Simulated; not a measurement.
Kick test of a cell of NbC

The cell was reached from a generator's guess, though it ends in a space group that the Crystallography Open Database lists for this formula.

Level of theory: DFT PBE, scalar-relativistic, plane waves, PAW. Settings: cutoff 420 eV, Γ-centred mesh 22×22×22 on the computed 2-atom cell, Gaussian smearing of 0.10 eV; no spin polarisation.

The cell below (2 atoms, space group Fm-3m (No. 225)) is relaxed within its symmetry.

```
Nb C
1.0
     0.00000    2.24254    2.24254
     2.24254    0.00000    2.24254
     2.24254    2.24254    0.00000
Nb C
1 1
Direct
  0.50000 0.50000 0.50000
  0.00000 0.00000 0.00000
```

For the test a repeat of it with 8 atoms (edges 3.17, 5.49, 5.49 Å) was strained at random (σ = 1.5 % a component), the atoms were moved at random (σ = 0.15 Å), and all was relaxed again on a coarse 8×4×4 mesh (in the run’s order of axes) with 0.20 eV smearing, with no symmetry imposed.

Question: What happens?

Answer: It returns, within 1 meV/atom of the unmoved cell on that mesh and with the same symmetry when read at 0.1 Å. So it is stable against the distortions that fit this cell and that this random move excites. Modes that don't fit the cell aren't tested.

Wall time of the runs, where recorded: PBE single point (8 atoms), 6.3 s; PBE cell relaxation (2 runs, 2 to 8 atoms), 26 s to 2.7 min each. They ran on one thread of Arm Neoverse V1. The times give a sense of scale, and aren't a controlled comparison. The hosts were shared, and the program was a development build.
